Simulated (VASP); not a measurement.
# Ni (Im-3m) in VASP: single point with PBE

Aim: the single point of Ni with PBE.

All numbers are computed with VASP 6.6.1; they aren't measurements. Logs are shortened: lines on timing, memory, paths and dates and some standing lists are left out, and cuts for length are marked.

### 1 The undisturbed crystal

The structure is cubic, space group Im-3m (No. 229). Conventional cell: a = 2.802 Å, b = 2.802 Å, c = 2.802 Å, α = 90.00°, β = 90.00°, γ = 90.00°. Around Ni (site symmetry m-3m) lie 8 Ni at 2.43 Å.

This isn't the form of Ni at room conditions, which is fcc.

### 2 Single point, PBE, collinear spin, typed start (volume scaled by 0.98)

INCAR reads:

```
PREC = Accurate
ENCUT = 520
EDIFF = 1E-6
ISMEAR = -1
SIGMA = 0.08
LREAL = F
LASPH = T
NELM = 150
ALGO = Normal
ISIF = 2
LWAVE = F
LCHARG = T
ISPIN = 2
MAGMOM = 1.5
LORBIT = 11
LMAXMIX = 4
GGA = PE
LELF = T
LVHAR = T
NBANDS = 15
```

KPOINTS reads:

```
regular mesh
0
Gamma
  18 18 18
```

POSCAR reads:

```
Ni
1.0
   -1.3915174127      1.3915174127      1.3915174127
    1.3915174127     -1.3915174127      1.3915174127
    1.3915174127      1.3915174127     -1.3915174127
Ni
1
Direct
    0.0000000000      0.0000000000      0.0000000000
```

Potentials or basis: VASP PAW PBE potentials, release 64 (Ni).

Run with:

```console
cat potpaw_PBE.64/Ni/POTCAR > POTCAR
mpirun -np 1 vasp_std > vasp.out
```

OUTCAR:

```text
PREC = Accurate
   ENCUT = 520
   EDIFF = 1E-6
   ISMEAR = -1
   LREAL = F
   LASPH = T
   NELM = 150
   ISIF = 2
   ISPIN = 2
   LORBIT = 11
   GGA = PE

 ion  position               nearest neighbor table
   1  0.000  0.000  0.000-

  LATTYP: Found a body centered cubic cell.
 ALAT       =     2.7830348254

  Lattice vectors:

 A1 = (  -1.3915174127,   1.3915174127,   1.3915174127)
 A2 = (   1.3915174127,  -1.3915174127,   1.3915174127)
 A3 = (   1.3915174127,   1.3915174127,  -1.3915174127)

Analysis of symmetry for initial positions (statically):
=====================================================================
 Subroutine PRICEL returns:
 Original cell was already a primitive cell.

 Routine SETGRP: Setting up the symmetry group for a
 body centered cubic supercell.

 Subroutine GETGRP returns: Found 48 space group operations
 (whereof 48 operations were pure point group operations)
 out of a pool of 48 trial point group operations.

The static configuration has the point symmetry O_h .

Analysis of symmetry for dynamics (positions and initial velocities):
=====================================================================
 Subroutine PRICEL returns:
 Original cell was already a primitive cell.

 Routine SETGRP: Setting up the symmetry group for a
 body centered cubic supercell.

 Subroutine GETGRP returns: Found 48 space group operations
 (whereof 48 operations were pure point group operations)
 out of a pool of 48 trial point group operations.

The dynamic configuration has the point symmetry O_h .

Analysis of structural, dynamic, and magnetic symmetry:
=====================================================================
 Subroutine PRICEL returns:
 Original cell was already a primitive cell.

 Routine SETGRP: Setting up the symmetry group for a
 body centered cubic supercell.

 Subroutine GETGRP returns: Found 48 space group operations
 (whereof 48 operations were pure point group operations)
 out of a pool of 48 trial point group operations.

The overall configuration has the point symmetry O_h .

 Subroutine INISYM returns: Found 48 space group operations
 (whereof 48 operations are pure point group operations),
 and found     1 'primitive' translations

----------------------------------------------------------------------------------------

                                     Primitive cell

  volume of cell :      10.7777

  direct lattice vectors                    reciprocal lattice vectors
    -1.391517413  1.391517413  1.391517413     0.000000000  0.359319974  0.359319974
     1.391517413 -1.391517413  1.391517413     0.359319974  0.000000000  0.359319974
     1.391517413  1.391517413 -1.391517413     0.359319974  0.359319974  0.000000000

  length of vectors
     2.410178858  2.410178858  2.410178858     0.508155180  0.508155180  0.508155180

  position of ions in fractional coordinates (direct lattice)
     0.000000000  0.000000000  0.000000000

  ion indices of the primitive-cell ions
   primitive index   ion index
                 1           1

----------------------------------------------------------------------------------------

 KPOINTS: regular mesh

Automatic generation of k-mesh.
 Grid dimensions read from file:
 generate k-points for:   18   18   18

 Generating k-lattice:

  Cartesian coordinates                     Fractional coordinates (reciprocal lattice)
     0.000000000  0.019962221  0.019962221     0.055555556  0.000000000  0.000000000
     0.019962221  0.000000000  0.019962221     0.000000000  0.055555556  0.000000000
     0.019962221  0.019962221  0.000000000     0.000000000  0.000000000  0.055555556

  Length of vectors
     0.028230843  0.028230843  0.028230843

  Shift w.r.t. Gamma in fractional coordinates (k-lattice)
     0.000000000  0.000000000  0.000000000

 Subroutine IBZKPT returns following result:
 ===========================================

 Found    195 irreducible k-points:

 Following reciprocal coordinates:
            Coordinates               Weight
  0.000000  0.000000  0.000000      1.000000
  0.055556  0.000000  0.000000     12.000000
  0.111111  0.000000  0.000000     12.000000
  0.166667  0.000000  0.000000     12.000000
  0.222222  0.000000  0.000000     12.000000
  0.277778  0.000000  0.000000     12.000000
[... 16 lines left out ...]
  0.333333  0.111111  0.000000     48.000000
  0.388889  0.111111  0.000000     48.000000
 [... further k-points ...]
   k-points           NKPTS =    195   k-points in BZ     NKDIM =    195   number of bands    NBANDS=     15
   number of dos      NEDOS =    301   number of ions     NIONS =      1
   total plane-waves  NPLWV =   5832
   dimension x,y,z NGX =    18 NGY =   18 NGZ =   18
   dimension x,y,z NGXF=    36 NGYF=   36 NGZF=   36
   ions per type =               1
   NGX,Y,Z   is equivalent  to a cutoff of  12.42, 12.42, 12.42 a.u.
   NGXF,Y,Z  is equivalent  to a cutoff of  24.83, 24.83, 24.83 a.u.
 SYSTEM =  unknown system
   PREC   = accura    normal or accurate (medium, high low for compatibility)
   ISTART =      0    job   : 0-new  1-cont  2-samecut
   ICHARG =      2    charge: 1-file 2-atom 10-const
   ISPIN  =      2    spin polarized calculation?
   LNONCOLLINEAR =      F non collinear calculations
   LSORBIT =      F    spin-orbit coupling
   LASPH  =      T    aspherical Exc in radial PAW
   ENCUT  =  520.0 eV  38.22 Ry    6.18 a.u.   4.48  4.48  4.48*2*pi/ulx,y,z
   NELM   =    150;   NELMIN=  2; NELMDL= -5     # of ELM steps
   EDIFF  = 0.1E-05   stopping-criterion for ELM
   LREAL  =      F    real-space projection
   EDIFFG = 0.1E-04   stopping-criterion for IOM
   NSW    =      0    number of steps for IOM
   IBRION =     -1    ionic relax: 0-MD 1-quasi-New 2-CG
   NFREE  =      0    steps in history (QN), initial steepest desc. (CG)
   ISIF   =      2    stress and relaxation
   ISYM   =      2    0-nonsym 1-usesym 2-fastsym
   POTIM  = 0.5000    time-step for ionic-motion
   TEBEG  =    0.0;   TEEND  =   0.0 temperature during run
   PSTRESS=    0.0 pullay stress
   NELECT =      10.0000    total number of electrons
   NUPDOWN=      -1.0000    fix difference up-down
   EMIN   =  10.00;   EMAX   =-10.00  energy-range for DOS
   EFERMI =   0.00;   METHOD = LEGACY
   ISMEAR =    -1;   SIGMA  =   0.08  broadening in eV -4-tet -1-fermi 0-gaus
   EFERMI_NEDOS =   21; number of points for ismear=-14 and -15
   IALGO  =     38    algorithm
   IMIX   =      4    mixing-type and parameters
     AMIX     =   0.40;   BMIX     =  1.00
     AMIX_MAG =   1.60;   BMIX_MAG =  1.00
  volume/ion in A,a.u.               =      10.78        72.73
  Fermi-wavevector in a.u.,A,eV,Ry     =   1.596735  3.017392 34.688908  2.549563
  Thomas-Fermi vector in A             =   2.694451
   LORBIT       =     11    0 simple, 1 ext, 2 COOP (PROOUT), +10 PAW based schemes
   GGA     = PE    functional components
   LHFCALC =     F    Hartree Fock is set to
   AEXX    =    0.0000 exact exchange contribution
   IVDW    =     0    specifies the selected vdW correction
   LEPSILON=     F    determine dielectric tensor
   LRPA    =     F    only Hartree local field effects (RPA)
 spin polarized calculation
  energy-cutoff  :      520.00
  volume of cell :       10.78
 maximum number of plane-waves:       321
 NGX is ok and might be reduce to    18
   NGX =  9   NGY =  9   NGZ =  9

 number of electron      10.0000000 magnetization       1.5000000

 number of electron       9.9999993 magnetization       0.5402973

 Free energy of the ion-electron system (eV)
  ---------------------------------------------------
  ext. energy  EPLUGINS =         0.00000000
  ---------------------------------------------------
  free energy    TOTEN  =        -5.39085767 eV

  energy without entropy =       -5.35418744  energy(sigma->0) =       -5.37252255

 E-fermi :   9.3864     XC(G=0): -13.3065

 val. band max:        9.3862889121   @ k =  -0.3889  -0.3889   0.0556
 cond. band min:       9.3864149968   @ k =   0.3889   0.1667   0.0000
 fundamental gap:      0.0001260847
 Fermi energy:         9.3864113992

 spin component 1

 k-point     1 :       0.0000    0.0000    0.0000
  band No.  band energies     occupation
      1       0.4303      1.00000
      2       7.0805      1.00000
      3       7.0805      1.00000
      4       7.0805      1.00000
      5       8.4949      0.99999
      6       8.4949      0.99999
      7      35.9383      0.00000
      8      35.9383      0.00000
      9      35.9383      0.00000
     10      40.8968      0.00000
     11      40.8968      0.00000
     12      41.9757      0.00000
     13      41.9757      0.00000
     14      41.9757      0.00000
     15      42.7228      0.00000

 k-point     2 :       0.0556    0.0000    0.0000
  band No.  band energies     occupation
      1       0.5592      1.00000
      2       7.0510      1.00000
      3       7.0788      1.00000
      4       7.1393      1.00000
      5       8.4646      0.99999
      6       8.4972      0.99999
      7      34.8657      0.00000
      8      35.6985      0.00000
      9      35.7621      0.00000
     10      39.8549      0.00000
     11      40.1067      0.00000
     12      40.1075      0.00000
     13      41.6570      0.00000
     14      43.1499      0.00000
     15      43.6077      0.00000
[... 365 lines left out ...]
      3       7.3766      1.00000
      4       8.3429      1.00000
      5       8.7245      0.99975
      6       9.8696      0.00238
      7      18.8729      0.00000
      8      26.1883      0.00000
      9      29.6659      0.00000
     10      35.1759      0.00000
     11      39.8470      0.00000
     12      42.6473      0.00000
     13      48.7306      0.00000
     14      53.0547      0.00000
     15      54.1976      0.00000

 k-point    24 :       0.3889    0.1111    0.0000
  band No.  band energies     occupation
      1       4.9337      1.00000
      2       6.2127      1.00000
      3       7.7813      1.00000
      4       8.3887      1.00000
      5       8.8299      0.99905
      6      10.6879      0.00000
      7      16.9034      0.00000
      8      25.7698      0.00000
      9      29.1632      0.00000
     10      35.0513      0.00000
     11      39.8082      0.00000
     12      43.4119      0.00000
     13      49.0008      0.00000
     14      52.5968      0.00000
     15      55.4576      0.00000

 [... further k-points ...]

 spin component 2

 k-point     1 :       0.0000    0.0000    0.0000
  band No.  band energies     occupation
      1       0.4184      1.00000
      2       7.7255      1.00000
      3       7.7255      1.00000
      4       7.7255      1.00000
      5       8.9834      0.99355
      6       8.9834      0.99355
      7      35.8408      0.00000
      8      35.8408      0.00000
      9      35.8408      0.00000
     10      40.8293      0.00000
     11      40.8293      0.00000
     12      42.1578      0.00000
     13      42.1578      0.00000
     14      42.1578      0.00000
     15      42.8702      0.00000

 k-point     2 :       0.0556    0.0000    0.0000
  band No.  band energies     occupation
      1       0.5473      1.00000
      2       7.6939      1.00000
      3       7.7222      1.00000
      4       7.7862      1.00000
      5       8.9517      0.99565
      6       8.9859      0.99335
      7      34.7996      0.00000
      8      35.6069      0.00000
      9      35.6833      0.00000
     10      39.8680      0.00000
     11      40.2420      0.00000
     12      40.2765      0.00000
     13      41.6271      0.00000
     14      43.2809      0.00000
     15      43.7037      0.00000
[... 365 lines left out ...]
      3       7.7079      1.00000
      4       8.8990      0.99775
      5       9.2523      0.84242
      6      10.4129      0.00000
      7      19.0808      0.00000
      8      26.2588      0.00000
      9      29.7247      0.00000
     10      35.2243      0.00000
     11      39.9169      0.00000
     12      42.6622      0.00000
     13      48.7578      0.00000
     14      53.2760      0.00000
     15      54.2438      0.00000

 k-point    24 :       0.3889    0.1111    0.0000
  band No.  band energies     occupation
      1       5.2704      1.00000
      2       6.7921      1.00000
      3       8.1090      1.00000
      4       8.9411      0.99619
      5       9.3802      0.51944
      6      11.0799      0.00000
      7      17.1764      0.00000
      8      25.8389      0.00000
      9      29.2141      0.00000
     10      35.1098      0.00000
     11      39.8839      0.00000
     12      43.3977      0.00000
     13      49.1047      0.00000
     14      52.6680      0.00000
     15      56.5224      0.00000

 [... further k-points ...]

------------------------ aborting loop because EDIFF is reached ----------------------------------------

  FORCE on cell =-STRESS in cart. coord.  units (eV):
  Direction    XX          YY          ZZ          XY          YZ          ZX
  --------------------------------------------------------------------------------------
  -------------------------------------------------------------------------------------
  Total        0.2659368      0.2659368      0.2659368      0.0000000      0.0000000      0.0000000
  in kB       39.5333042     39.5333042     39.5333042      0.0000000      0.0000000      0.0000000
  external PRESSURE =      39.5333042 kB  Pullay stress =       0.0000000 kB

 VOLUME and BASIS-vectors are now :
 -----------------------------------------------------------------------------
  energy-cutoff  :      520.00
  volume of cell :       10.78
      direct lattice vectors                 reciprocal lattice vectors
    -1.391517413  1.391517413  1.391517413     0.000000000  0.359319974  0.359319974
     1.391517413 -1.391517413  1.391517413     0.359319974  0.000000000  0.359319974
     1.391517413  1.391517413 -1.391517413     0.359319974  0.359319974  0.000000000

 POSITION                                       TOTAL-FORCE (eV/Angst)
 -----------------------------------------------------------------------------------
      0.00000      0.00000      0.00000        -0.000000      0.000000      0.000000
 -----------------------------------------------------------------------------------
    total drift:                                0.000000      0.000000      0.000000

  FREE ENERGIE OF THE ION-ELECTRON SYSTEM (eV)
  ---------------------------------------------------
  free  energy   TOTEN  =        -5.3908576655 eV

  energy  without entropy=       -5.3541874378  energy(sigma->0) =       -5.37252255

 total charge

# of ion       s       p       d       tot
------------------------------------------
    1        0.496   0.498   8.337   9.331

 magnetization (x)

# of ion       s       p       d       tot
------------------------------------------
    1       -0.004  -0.016   0.568   0.547
```

It took 42 s on 1 thread of Intel Xeon Platinum 8488C (Sapphire Rapids), shared host; peak memory 0.16 GiB.

What came out:

* Free energy: -5.3909 eV
* Pressure: 4.0 GPa
* Band gap on the k mesh: none (metal or under the smearing width)
* Net moment: 0.54 μB per cell
* Site moments: Ni +0.55 μB
* Valence electrons inside the program's atomic spheres: Ni 9.33

Levels at points of the mesh, in eV from the Fermi level:
Spin up:
```tsv
k point	band 2	band 3	band 4	band 5	band 6	band 7	band 8	band 9
(0.00, 0.00, 0.00)	-2.31	-2.31	-2.31	-0.89	-0.89	26.55	26.55	26.55
(0.50, 0.00, 0.00)	-3.23	-0.97	-0.74	-0.04	0.26	6.56	19.19	20.18
(0.50, 0.50, 0.50)	-4.23	-0.26	-0.26	-0.26	9.84	9.84	9.84	15.76
```
Spin down:
```
           k point  band 3  band 4  band 5  band 6  band 7  band 8
(0.00, 0.00, 0.00)   -1.66   -1.66   -0.40   -0.40   26.45   26.45
(0.50, 0.00, 0.00)   -0.42   -0.23    0.23    0.70    6.89   19.13
(0.50, 0.50, 0.50)    0.47    0.47    0.47    9.87    9.87    9.87
```
